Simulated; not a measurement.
**Phases of InSb at 73 GPa**

Structure types of InSb are relaxed in primitive cells with their symmetry kept at 73 GPa, on PAW files; LAPW relaxes the small cells further and takes the PAW cell for the others (marked *). The enthalpy is E + pV at zero temperature, without zero-point motion. Only the types listed were tried, and differences under about 5 meV/atom are mesh noise. The real phase may be another.

Level of theory: DFT with PBE, scalar-relativistic, in the program; Fermi–Dirac smearing of 0.1 eV, no spin polarisation. LAPW: all electrons, basis error target 0.5 meV/atom; PAW: frozen-core files, cutoff 420 eV.

k meshes: rocksalt 13×13×13, CsCl 13×13×13, zincblende 13×13×13, wurtzite 10×10×5, NiAs 10×10×6.

Spin–orbit coupling is left out, which matters for the heavy atoms.

Question: Which type is lowest in enthalpy, and by how much?

Answer: CsCl, 67 meV/atom below distorted NiAs. The whole table:

```json
{"start type": "rocksalt", "ends as": "rocksalt, Fm-3m", "a, b, c (Å)": "5.244, 5.244, 5.244", "V (Å³/atom)": "18.03", "H − H(lowest), LAPW (meV/atom)": "495.2", "same, PAW": "494.8"}
{"start type": "CsCl", "ends as": "CsCl, Pm-3m", "a, b, c (Å)": "3.237, 3.237, 3.237", "V (Å³/atom)": "16.97", "H − H(lowest), LAPW (meV/atom)": "0.0", "same, PAW": "0.0"}
{"start type": "zincblende", "ends as": "zincblende, F-43m", "a, b, c (Å)": "5.533, 5.533, 5.533", "V (Å³/atom)": "21.17", "H − H(lowest), LAPW (meV/atom)": "2294.4", "same, PAW": "2293.6"}
{"start type": "wurtzite*", "ends as": "distorted wurtzite, P6_3mc", "a, b, c (Å)": "2.810, 2.810, 10.089", "V (Å³/atom)": "17.24", "H − H(lowest), LAPW (meV/atom)": "204.7", "same, PAW": "204.4"}
{"start type": "NiAs*", "ends as": "distorted NiAs, P6_3/mmc", "a, b, c (Å)": "2.884, 2.884, 9.440", "V (Å³/atom)": "17.00", "H − H(lowest), LAPW (meV/atom)": "67.3", "same, PAW": "67.0"}
```

Question: Split the lead of CsCl over distorted NiAs into energy and pV.

Answer: For distorted NiAs less CsCl: ΔE = +53.6 meV/atom, and p·ΔV = 73 GPa × +0.0302 Å³ × 6.242 meV/(GPa·Å³) = +13.8 meV/atom, together 67.4 meV/atom. CsCl wins on both counts.

Cost: 10 timed runs behind this (inputs of 2 to 4 atoms) took 9.7 s to 2.7 min of wall time each (median 46 s), on one thread of Intel Xeon Platinum 8488C (Sapphire Rapids). Launch command: `dft run input.yaml --threads 1 --pin off --max-ram 3584MiB --backend cpu --events-out ev --progress --plain --runs-dir out`. The hosts were shared, and the program was a development build.
